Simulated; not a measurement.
## BaS: the change of phonon heat capacity and phonon entropy with temperature

Results calculated with an electronic-structure code, not measured. Harmonic vibrational free energy, entropy and heat capacity at constant volume, per atom, from the force constants of a q mesh, imaginary modes left out; plane waves with PAW datasets, Gamma-centred k mesh.

Structure of every row (space group P6_3/mmc, No. 194):
```
BaS
1.0
      5.3813     0.0000     0.0000
     -2.6907     4.6604     0.0000
      0.0000     0.0000     6.3842
Ba S
2 2
Direct
  0.33333 0.66667 0.43655
  0.66667 0.33333 0.93655
  0.33333 0.66667 -0.06342
  0.66667 0.33333 0.43658
```

Settings of every row: functional PBE; dispersion none; spin none; wave cutoff 420 eV; k mesh 6x6x4; occupations fixed; smearing width 0 eV; pressure 0 GPa; phonon method linear response; q mesh 2x2x1.

Limits: coarse q mesh; field response not converged on the k mesh; image ties in doubt; phonon interpolation lacks quadrupole term; no spin-orbit coupling, which can matter with elements this heavy; the cell comes from a prototype or a list of computed structures and needn't be the stable phase.

```
row  temperature (K)  phonon heat capacity (kB/atom)  phonon entropy (kB/atom)  phonon free energy (meV/atom)
  1              200                           2.778                     3.863                          -10.9
  2              300                           2.897                     5.016                          -49.4
  3              400                               ?                         ?                              ?
  4              500                           2.962                     6.515                         -149.8
  5              600                           2.973                     7.056                         -208.4
  6              700                            2.98                     7.515                         -271.2
  7              800                           2.985                     7.914                         -337.7
  8              900                           2.988                     8.265                         -407.5
  9             1000                            2.99                      8.58                         -480.1
```

Question: what phonon heat capacity and phonon entropy should row 3 give?

Worked fit of phonon heat capacity. At high temperature a harmonic heat capacity falls short of its limit by a term in 1/T², so take t = (100 K / T)². The shown rows have t = 0.25, 0.11111, 0.04, 0.02778, 0.02041, 0.01562, 0.01235, 0.01. Least squares give phonon heat capacity = 2.9996 − 0.9531 × t + 0.267 × t² kB/atom; a straight line predicts inner rows, each left out in turn, worse (root mean square 0.0015 against 0.00026 kB/atom). All shown rows lie on it to the printed digit. The constant, 2.9996 kB/atom, is to be held against the harmonic limit of 3 k_B an atom. The withheld row has t = 0.0625, so the fit gives 2.9996 − 0.9531 × (0.0625) + 0.267 × (0.0625)² = 2.941 kB/atom.

The calculation gave 2.941 kB/atom. The fit meets it to the printed digit.

Worked fit of phonon entropy. Entropy rises as the heat capacity times the change of ln T, so take t = ln(T / 300 K). The shown rows have t = -0.4055, 0, 0.5108, 0.6931, 0.8473, 0.9808, 1.0986, 1.204. Least squares give phonon entropy = 5.0232 + 2.89176 × t + 0.05433 × t² kB/atom; a straight line predicts inner rows, each left out in turn, worse (root mean square 0.014 against 0.0051 kB/atom). The rows lie off it by 0.003, -0.007, 0.001, 0.002, 0.003, 0.002, -0.001, -0.004 (root mean square 0.0034 kB/atom), a smooth pattern that one more power would take up: the form is only approximate. The slope at t = 0, 2.89 kB/atom, estimates the heat capacity at 300 K. The withheld row has t = 0.2877, so the fit gives 5.0232 + 2.89176 × (0.2877) + 0.05433 × (0.2877)² = 5.860 kB/atom.

The calculation gave 5.856 kB/atom. The fit lies 0.004 kB/atom (0.085 % of the column's range) above it; its largest miss of a shown row is 0.007 kB/atom.

The other values of row 3: phonon free energy -96.4 meV/atom.

Run time: the PBE phonon run behind this took 5.3 min of wall time on one thread of Arm Neoverse V1, with a peak memory of 1 GiB. The command was `dft run input.yaml --threads 1 --pin off --max-ram 2048MiB --backend cpu --events-out ev --progress --plain --runs-dir out`. The host was shared, so the time is rough. The program was a development build.
